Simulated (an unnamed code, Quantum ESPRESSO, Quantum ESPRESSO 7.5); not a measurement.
# Band line-up of the Ge/InP(110) superlattice, 5 + 5 layers, a = 5.743 Å

How do the band edges meet in the Ge/InP(110) superlattice, 5 + 5 layers, a = 5.743 Å?

Main program and level: Quantum ESPRESSO 7.5; plane-wave DFT, LDA, GBRV ultrasoft pseudopotentials (cross-check by the unnamed code with PAW datasets).

### 1. The structure

The cell holds 20 atoms: 10 Ge, 5 In and 5 P. Cell: a = 5.743 Å, b = 4.061 Å, c = 20.305 Å, α = 90.0°, β = 90.0°, γ = 90.0°. Regions: Ge, 10 atoms (10 Ge); InP, 10 atoms (5 In and 5 P). The structure's axis is c.

### 2. The superlattice in the unnamed code, atoms held

The atoms stay on the ideal cubic sites, so that each half of the superlattice is the very crystal whose bulk edges are computed below.

input.yaml

```yaml
crystal:
  lattice:
    - [5.743, 0.0, 0.0]
    - [0.0, 4.0609142444, 0.0]
    - [0.0, 0.0, 20.3045712218]
  atoms:
    - { symbol: Ge, position: [0.0, 0.0, 0.0] }
    - { symbol: Ge, position: [0.25, 0.5, 0.0] }
    - { symbol: Ge, position: [0.5, 0.5, 0.1] }
    - { symbol: Ge, position: [0.75, 0.0, 0.1] }
    - { symbol: Ge, position: [0.0, 0.0, 0.2] }
    - { symbol: Ge, position: [0.25, 0.5, 0.2] }
    - { symbol: Ge, position: [0.5, 0.5, 0.3] }
    - { symbol: Ge, position: [0.75, 0.0, 0.3] }
    - { symbol: Ge, position: [0.0, 0.0, 0.4] }
    - { symbol: Ge, position: [0.25, 0.5, 0.4] }
    - { symbol: In, position: [0.5, 0.5, 0.5] }
    - { symbol: P, position: [0.75, 0.0, 0.5] }
    - { symbol: In, position: [0.0, 0.0, 0.6] }
    - { symbol: P, position: [0.25, 0.5, 0.6] }
    - { symbol: In, position: [0.5, 0.5, 0.7] }
    - { symbol: P, position: [0.75, 0.0, 0.7] }
    - { symbol: In, position: [0.0, 0.0, 0.8] }
    - { symbol: P, position: [0.25, 0.5, 0.8] }
    - { symbol: In, position: [0.5, 0.5, 0.9] }
    - { symbol: P, position: [0.75, 0.0, 0.9] }
kpoints:
  mp_grid: { grid: [6, 8, 1] }
hamiltonian:
  xc: lda
scf:
  occupations: { method: fermi_dirac, width: 0.02 }
  convergence: { dr2_threshold: 1.0e-08 }
output:
  eigenvalues: true
  write_potential: true
  write_density: true
  volumetric_format: npy
checkpoint:
  write: relax.run
  compress: false
  write_wavefunctions: false
```

On the command line:

```sh
$ dft run input.yaml --threads 4 --pin off --max-ram 8192MiB --backend cpu --events-out ev --progress --plain --runs-dir out
```

Numbers of over 12 decimals in the logs are rounded to 6 here.

The program printed:

```text
Engine: dft, x86_64-unknown-linux-gnu
Pseudopotentials: kind: paw
Pseudopotential: Ge, paw, valence charge 14, recommended cutoff 420 eV (normal), Ge.paw
Pseudopotential: In, paw, valence charge 13, recommended cutoff 420 eV (normal), In.paw
Pseudopotential: P, paw, valence charge 5, recommended cutoff 420 eV (normal), P.paw
Functional definition: SPW92
  exchange = slater_x
  correlation = pw_c
Crystal: 20 atoms, lattice volume = 473.540 Å³
Basis set: ecut = 420 eV, 9273 PW (Γ)
Bands: 138, of which v1, the nominal top of the filled ones, is band 115 counted from 1 (114 counted from 0)
Symmetry: 4 space group operations
Space group: Pmm2 (ITA 25), of the structure as read, at distance tolerance 7.8e-5 Å
k-points: 20 of 48 (time reversal used)
Non-local potential: Ge, projectors of the file, l = 0: 2, l = 1: 2, l = 2: 3, l = 3: 1
Non-local potential: In, projectors of the file, l = 0: 2, l = 1: 2, l = 2: 2, l = 3: 2
Non-local potential: P, projectors of the file, l = 0: 2, l = 1: 2, l = 2: 2
PAW form: soft (Blöchl's): semilocal exchange-correlation on the pseudo side does not see the compensation charge
PAW frozen core: Ge, regenerated for the run's functional, and the local potential with it (the file was generated under x = pbe(κ = 0.804, μ = 0.219515), c = pbe(β = 0.066725))
PAW frozen core: In, regenerated for the run's functional, and the local potential with it (the file was generated under x = pbe(κ = 0.804, μ = 0.219515), c = pbe(β = 0.066725))
PAW frozen core: P, regenerated for the run's functional, and the local potential with it (the file was generated under x = pbe(κ = 0.804, μ = 0.219515), c = pbe(β = 0.066725))
PAW one-centre angular grid: Ge, 590 points (default); XC on 64 Gauss nodes
PAW one-centre angular grid: In, 590 points (default); XC on 64 Gauss nodes
PAW one-centre angular grid: P, 110 points (default); XC on 64 Gauss nodes
Initial density: superposition of atomic densities (neutral atoms: chi_scale 0, normalization atom), corrected by the library's trained network
Initial wavefunctions: pseudopotential atomic-orbital guess
Functional: x = slater, c = lda
SCF iter   1: F=—  HF=-73074.019686 eV  |F-HF|=—  |Δ(HF+E_count)|=         —  Δρ=6.89e-3  dr2=2.84e-1  ethr=1.77e-3  ⟨swp⟩=7.7  Hψ=11645  notcnv=0  defer=3
preconditioner: auto → LDOS  [metal: Δε(μ)=0.011 eV  Ē_g=18.652 eV  σ=0.020 eV  W_gap=0.14  n_scr=116 (ndim 8)  ℏωp=25.9 eV  f_vac=0.042  D(μ)=1.29/eV (n_scr^D=4)  β→1.0]
SCF iter   2: F=—  HF=-73073.982425 eV  |F-HF|=—  |Δ(HF+E_count)|=   3.73e-2  Δρ=3.87e-3  dr2=1.92e-1  ethr=1.23e-4  ⟨swp⟩=3.0  Hψ=4821  notcnv=0  defer=319
SCF iter   3: F=—  HF=-73073.946515 eV  |F-HF|=—  |Δ(HF+E_count)|=   3.59e-2  Δρ=6.45e-4  dr2=6.58e-3  ethr=8.33e-5  ⟨swp⟩=3.5  Hψ=4611  notcnv=0  defer=319
SCF iter   4: F=—  HF=-73073.945448 eV  |F-HF|=—  |Δ(HF+E_count)|=   1.07e-3  Δρ=2.69e-4  dr2=9.11e-4  ethr=2.86e-6  ⟨swp⟩=2.9  Hψ=5176  notcnv=0  defer=319
SCF iter   5: F=—  HF=-73073.945150 eV  |F-HF|=—  |Δ(HF+E_count)|=   2.98e-4  Δρ=4.64e-5  dr2=2.48e-5  ethr=3.96e-7  ⟨swp⟩=2.4  Hψ=4419  notcnv=0  defer=319
SCF iter   6: F=—  HF=-73073.945143 eV  |F-HF|=—  |Δ(HF+E_count)|=   7.33e-6  Δρ=1.87e-5  dr2=6.80e-6  ethr=1.08e-8  ⟨swp⟩=3.0  Hψ=4815  notcnv=0  defer=319
SCF iter   7: F=—  HF=-73073.945219 eV  |F-HF|=—  |Δ(HF+E_count)|=   7.63e-5  Δρ=5.80e-6  dr2=4.57e-7  ethr=2.96e-9  ⟨swp⟩=2.1  Hψ=4025  notcnv=0  defer=319
SCF iter   8: F=—  HF=-73073.945219 eV  |F-HF|=—  |Δ(HF+E_count)|=   8.96e-8  Δρ=1.99e-6  dr2=1.98e-8  ethr=1.99e-10  ⟨swp⟩=2.6  Hψ=3470  notcnv=0  defer=319
SCF iter   9: F=-73073.945219 eV  HF=-73073.945219 eV  |F-HF|=4.07e-10  |Δ(HF+E_count)|=  6.69e-10  Δρ=5.62e-7  dr2=1.34e-9  ethr=4.35e-12  ⟨swp⟩=10.9  Hψ=10680  notcnv=0
SCF 1 converged in 9 iterations: F = -73073.945219 eV  dr2 = 1.34e-9
  greatest PAW one-centre occupation: 0.998 electrons in one spin orbital (limit 2), on the Ge atom at site 0 (counted from 0), in its partial waves of l = 2
SCF converged after 9 iterations
Free energy (F): -73073.945219 eV
Harris-Foulkes:  -73073.945219 eV  (|F-HF|=4.07e-10)
Internal energy: -73073.943825 eV  (E = F + TS)
E sigma→0 (E₀):  -73073.944522 eV
Entropy (-TS):   -0.001395 eV (-0.070 meV/atom)
Fermi energy:    7.864713 eV
--- Per-component energies (eV) ---
  E_band       = -1834.808789
  E_kinetic    = 2696.523999
  E_local      = -40548.530404  (includes V_loc(G=0)·N_el)
  E_nonlocal   = 6241.056912
  E_hartree    = 17983.958276
  E_xc         = -2126.807038
  E_vxc        = -1462.777986  (∫ρ·V_xc dr)
  E_paw        = -42191.446028  (= ΣΔE_a)
  E_vpaw       = -4729.000605  (= ΣTr[D̂ρ^β])
  E_aug_tail   = 0.003139  (compensation charges beyond the density's cutoff)
  E_ewald      = -15149.795382
  E_core_change = 21.092702  (= ΣΔE_core)
  E_smearing   = -0.001395  (= −TS)
  E_closure    = -0.000000  (closes the sum)
  Σ components = -73073.945219   (vs F -73073.945219, Δ=0.00e0)
--- Band table (eV; the first three rows and the last of 20) ---
  k-point 0: bands = [... 111 lower, 7.4893, 7.4954, 7.8007, 7.8457, 7.8840, 8.6908, 8.8279, 8.9894, ... 19 higher]
  k-point 1: bands = [... 111 lower, 6.6625, 6.7121, 7.3075, 7.7706, 8.6099, 9.0704, 9.7491, 9.8426, ... 19 higher]
  k-point 2: bands = [... 111 lower, 6.0810, 6.0947, 6.4384, 7.4657, 8.8499, 9.0892, 9.1692, 9.4280, ... 19 higher]
  k-point 19: bands = [... 111 lower, 6.2394, 6.3486, 6.5617, 6.8114, 7.9200, 8.4997, 9.5100, 9.8107, ... 19 higher]
```

Elapsed: 43 s, on 4 threads of Intel Xeon Platinum 8259CL at 2.50GHz (Skylake/Cascade Lake), shared host; peak memory 2.1 GiB; 2.7 min of CPU time.

This step gave:

| Quantity | Value |
| --- | --- |
| free energy | -73073.9452 eV |
| energy at zero smearing | -73073.9445 eV |
| smearing term TS | 0.001395 eV |
| Fermi energy | 7.865 eV |
| gap by band count | 0.03832 eV |
| symmetry operations | 4 |

### 3. SCF with pw.x of bulk Ge

Each bulk is run alone at the common lattice constant, to place its band edges against its own mean potential.

Level of this step: plane-wave DFT, LDA, GBRV ultrasoft pseudopotentials (Quantum ESPRESSO 7.5).

System of this step: Ge, diamond at a = 5.743 Å. Symmetry: Fd-3m, No. 227, cubic system. The conventional cell has a = 5.743 Å, b = 5.743 Å, c = 5.743 Å, α = 90.00°, β = 90.00°, γ = 90.00°. Nearest to Ge lie 4 Ge at 2.49 Å.

a.in

```
&control
  prefix = 'a'
  outdir = './out'
  pseudo_dir = './pseudo'
  calculation = 'scf'
  tprnfor = .true.
/
&system
  ibrav = 0
  nat = 4
  ntyp = 1
  ecutwfc = 40
  ecutrho = 200
  occupations = 'smearing'
  smearing = 'fd'
  degauss = 0.002
/
&electrons
  conv_thr = 1e-07
  mixing_beta = 0.5
  electron_maxstep = 120
/
ATOMIC_SPECIES
  Ge  72.6300  ge_lda_v1.4.uspp.F.UPF
CELL_PARAMETERS angstrom
  5.74300000000000 0.00000000000000 0.00000000000000
  0.00000000000000 4.06091424435434 0.00000000000000
  0.00000000000000 0.00000000000000 4.06091424435434
ATOMIC_POSITIONS crystal
  Ge  0.000000000000 0.000000000000 0.000000000000
  Ge  0.250000000000 0.500000000000 0.000000000000
  Ge  0.500000000000 0.500000000000 0.500000000000
  Ge  0.750000000000 0.000000000000 0.500000000000
K_POINTS automatic
  6 8 8 0 0 0
```

On the command line:

```sh
$ OMP_NUM_THREADS=1 mpirun -n 4 pw.x -nk 4 -in a.in > a.out
```

The program printed:

```text
Program PWSCF v.7.5 starts
[citation notice left out]

     Parallel version (MPI & OpenMP), running on       4 processor cores
     Number of MPI processes:                 4
     Threads/MPI process:                     1

     MPI processes distributed on     1 nodes
[...]
Current dimensions of program PWSCF are:
     Max number of different atomic species (ntypx) = 10
     Max number of k-points (npk) =  40000
     Max angular momentum in pseudopotentials (lmaxx) =  4
     Found identity + ( -0.5000 -0.5000 -0.5000) symmetry
     This is a supercell, fractional translations are disabled
     Message from routine setup:
     using ibrav=0 with symmetry is DISCOURAGED, use correct ibrav instead

     K-points division:     npool     =       4
     Subspace diagonalization in iterative solution of the eigenvalue problem:
     a serial algorithm will be used

     G-vector sticks info
     --------------------
     sticks:   dense  smooth     PW     G-vecs:    dense   smooth      PW
     Sum        1331    1061    321                30637    21887    3641

     Using Slab Decomposition

     bravais-lattice index     =            0
     lattice parameter (alat)  =      10.8527  a.u.
     unit-cell volume          =     639.1210 (a.u.)^3
     number of atoms/cell      =            4
     number of atomic types    =            1
     number of electrons       =        56.00
     number of Kohn-Sham states=           34
     kinetic-energy cutoff     =      40.0000  Ry
     charge density cutoff     =     200.0000  Ry
     scf convergence threshold =      1.0E-07
     mixing beta               =       0.5000
     number of iterations used =            8  plain     mixing
     Exchange-correlation=  SLA  PZ   NOGX NOGC
                           (   1   1   0   0   0   0   0)

     celldm(1)=  10.852697  celldm(2)=   0.000000  celldm(3)=   0.000000
     celldm(4)=   0.000000  celldm(5)=   0.000000  celldm(6)=   0.000000

     crystal axes: (cart. coord. in units of alat)
               a(1) = (   1.000000   0.000000   0.000000 )
               a(2) = (   0.000000   0.707107   0.000000 )
               a(3) = (   0.000000   0.000000   0.707107 )

     reciprocal axes: (cart. coord. in units 2 pi/alat)
               b(1) = (  1.000000  0.000000  0.000000 )
               b(2) = (  0.000000  1.414214  0.000000 )
               b(3) = (  0.000000  0.000000  1.414214 )

     PseudoPot. # 1 for Ge read from file:
     ./pseudo/ge_lda_v1.4.uspp.F.UPF
     Pseudo is Ultrasoft + core correction, Zval = 14.0
     Generated by new atomic code, or converted to UPF format
     Using radial grid of  873 points,  6 beta functions with:
                l(1) =   0
                l(2) =   0
                l(3) =   1
                l(4) =   1
                l(5) =   2
                l(6) =   2
     Q(r) pseudized with  8 coefficients,  rinner =    1.400   1.400   1.400
                                                       1.400   1.400

     atomic species   valence    mass     pseudopotential
     Ge               14.00    72.63000     Ge( 1.00)

      8 Sym. Ops. (no inversion) found

   Cartesian axes

     site n.     atom                  positions (alat units)
         1        Ge     tau(   1) = (   0.0000000   0.0000000   0.0000000  )
         2        Ge     tau(   2) = (   0.2500000   0.3535534   0.0000000  )
         3        Ge     tau(   3) = (   0.5000000   0.3535534   0.3535534  )
         4        Ge     tau(   4) = (   0.7500000   0.0000000   0.3535534  )

     number of k points=    60  Fermi-Dirac smearing, width (Ry)=  0.0020
                       cart. coord. in units 2pi/alat
        k(    1) = (   0.0000000   0.0000000   0.0000000), wk =   0.0052083
        k(    2) = (   0.0000000   0.0000000   0.1767767), wk =   0.0208333
        k(    3) = (   0.0000000   0.0000000   0.3535534), wk =   0.0208333
        k(    4) = (   0.0000000   0.0000000   0.5303301), wk =   0.0208333
        k(    5) = (   0.0000000   0.0000000  -0.7071068), wk =   0.0104167
        k(    6) = (   0.0000000   0.1767767   0.1767767), wk =   0.0208333
        k(    7) = (   0.0000000   0.1767767   0.3535534), wk =   0.0416667
        k(    8) = (   0.0000000   0.1767767   0.5303301), wk =   0.0416667
        k(    9) = (   0.0000000   0.1767767  -0.7071068), wk =   0.0208333
        k(   10) = (   0.0000000   0.3535534   0.3535534), wk =   0.0208333
[...]
k(   60) = (  -0.5000000  -0.7071068  -0.7071068), wk =   0.0052083

     Dense  grid:    30637 G-vectors     FFT dimensions: (  50,  36,  36)

     Smooth grid:    21887 G-vectors     FFT dimensions: (  45,  32,  32)

     Check: negative core charge=   -0.000001

     Initial potential from superposition of free atoms

     starting charge      55.9972, renormalised to      56.0000
     Starting wfcs are   36 randomized atomic wfcs

     Self-consistent Calculation

     iteration #  1     ecut=    40.00 Ry     beta= 0.50
     Davidson diagonalization with overlap
     ethr =  1.00E-02,  avg # of iterations =  3.0

     Threshold (ethr) on eigenvalues was too large:
     Diagonalizing with lowered threshold

     Davidson diagonalization with overlap
     ethr =  1.08E-04,  avg # of iterations =  4.1

     total energy              =    -852.33736636 Ry
     estimated scf accuracy    <       0.06408839 Ry

     iteration #  2     ecut=    40.00 Ry     beta= 0.50
[...]
total energy              =    -852.33521855 Ry
     estimated scf accuracy    <       0.01097365 Ry

     iteration #  3     ecut=    40.00 Ry     beta= 0.50
[...]
total energy              =    -852.33586169 Ry
     estimated scf accuracy    <       0.00011057 Ry

     iteration #  4     ecut=    40.00 Ry     beta= 0.50
[...]
total energy              =    -852.33588277 Ry
     estimated scf accuracy    <       0.00000413 Ry

     iteration #  5     ecut=    40.00 Ry     beta= 0.50
[...]
total energy              =    -852.33588374 Ry
     estimated scf accuracy    <       0.00000014 Ry

     iteration #  6     ecut=    40.00 Ry     beta= 0.50
[...]
End of self-consistent calculation

          k = 0.0000 0.0000 0.0000 (  2725 PWs)   bands (ev):

   -17.2922 -17.2922 -17.2615 -17.2615 -17.2610 -17.2282 -17.2273 -17.2136
   -17.2136 -17.1265 -17.1265 -17.0761 -17.0760 -17.0405 -17.0405 -17.0399
   -17.0309 -17.0300 -16.9929 -16.9929  -4.9133  -1.2062  -1.2062   4.6530
     4.6530   6.9835   7.5727   7.5734   7.5734   8.2873   8.2873  10.0788
    10.0794  10.0794

          k = 0.0000 0.0000 0.1768 (  2733 PWs)   bands (ev):

   -17.2989 -17.2925 -17.2680 -17.2638 -17.2612 -17.2227 -17.2184 -17.2130
   -17.1966 -17.1291 -17.1249 -17.0916 -17.0763 -17.0527 -17.0486 -17.0359
   -17.0289 -17.0197 -16.9927 -16.9868  -4.7917  -1.3062  -1.0637   4.1025
     4.7605   5.5274   7.0333   7.4865   8.3866   8.4760   9.3290  10.2165
    10.2473  10.8077

          k = 0.0000 0.0000 0.3536 (  2735 PWs)   bands (ev):

   -17.3068 -17.2929 -17.2783 -17.2721 -17.2555 -17.2118 -17.2117 -17.2011
   -17.1600 -17.1368 -17.1254 -17.1202 -17.0769 -17.0696 -17.0610 -17.0341
   -17.0244 -17.0083 -16.9924 -16.9796  -4.4325  -1.6681  -0.6367   3.4521
     3.8316   5.0727   5.9200   7.2086   8.6658   8.9904  10.6257  10.7087
    11.4848  12.1335

          k = 0.0000 0.0000 0.5303 (  2740 PWs)   bands (ev):

   -17.3063 -17.2928 -17.2863 -17.2845 -17.2408 -17.2126 -17.2014 -17.1823
   -17.1621 -17.1489 -17.1189 -17.1120 -17.0861 -17.0768 -17.0711 -17.0509
   -17.0080 -17.0001 -16.9928 -16.9809  -3.8575  -2.3245   0.0737   2.3236
     3.3853   4.7887   5.5559   6.7364   9.0506   9.3130  11.2994  11.4449
    12.5178  13.2920

          k = 0.0000 0.0000-0.7071 (  2720 PWs)   bands (ev):

   -17.2976 -17.2976 -17.2910 -17.2909 -17.2218 -17.2218 -17.1890 -17.1889
   -17.1644 -17.1644 -17.1005 -17.1005 -17.0832 -17.0832 -17.0730 -17.0730
   -16.9951 -16.9951 -16.9916 -16.9916  -3.1179  -3.1179   1.0636   1.0636
     3.8882   3.8882   6.1449   6.1450   9.3499   9.3500  12.2232  12.2232
    12.4409  12.4409

          k = 0.0000 0.1768 0.1768 (  2733 PWs)   bands (ev):

   -17.2987 -17.2987 -17.2675 -17.2666 -17.2661 -17.2201 -17.2072 -17.1970
   -17.1970 -17.1280 -17.1280 -17.0905 -17.0905 -17.0712 -17.0378 -17.0328
   -17.0323 -17.0167 -16.9870 -16.9870  -4.6698  -1.1650  -1.1650   4.2091
     4.2091   4.9669   6.7502   6.7505   9.4255   9.4286   9.4286   9.4397
    11.2040  11.2044

[...]
the Fermi energy is     7.5115 ev

!    total energy              =    -852.33588381 Ry
     estimated scf accuracy    <       0.00000003 Ry
     smearing contrib. (-TS)   =      -0.00005996 Ry
     internal energy E=F+TS    =    -852.33582385 Ry

     The total energy is F=E-TS. E is the sum of the following terms:
     one-electron contribution =    -567.96887982 Ry
     hartree contribution      =     333.75319317 Ry
     xc contribution           =    -228.97727116 Ry
     ewald contribution        =    -389.14286604 Ry

     convergence has been achieved in   6 iterations

     Forces acting on atoms (cartesian axes, Ry/au):

     atom    1 type  1   force =     0.00000000    0.00000000    0.00000000
     atom    2 type  1   force =    -0.00003168    0.00000000    0.00000000
     atom    3 type  1   force =     0.00000000    0.00000000    0.00000000
     atom    4 type  1   force =     0.00003168    0.00000000    0.00000000

     Total force =     0.000045     Total SCF correction =     0.000069
     SCF correction compared to forces is large: reduce conv_thr to get better values

[...]
=------------------------------------------------------------------------------=
   JOB DONE.
=------------------------------------------------------------------------------=
```

Numbers from this step:

- free energy: -11596.6205 eV
- energy at zero smearing: -11596.6201 eV
- Fermi energy: 7.511 eV

The run needed 6 iterations to bring the estimated error under 1e-07 Ry.

[end of part 1 of 7]

[Logs are printed without paths, hosts, clocks, repeated set-up lines and the standing remarks that a program may print on its own settings, such as how far it seeks lower states.]

[Hosts, paths, dates, database ids (printed as entryN), source tags and the programs' standing remarks are cut or masked in the printed files.]

[Maps of the electrostatic potential energy from the unnamed code leave out the sawtooth potential of an applied field or a dipole correction, so their vacuum need not be flat; planar profiles and work functions include it.]
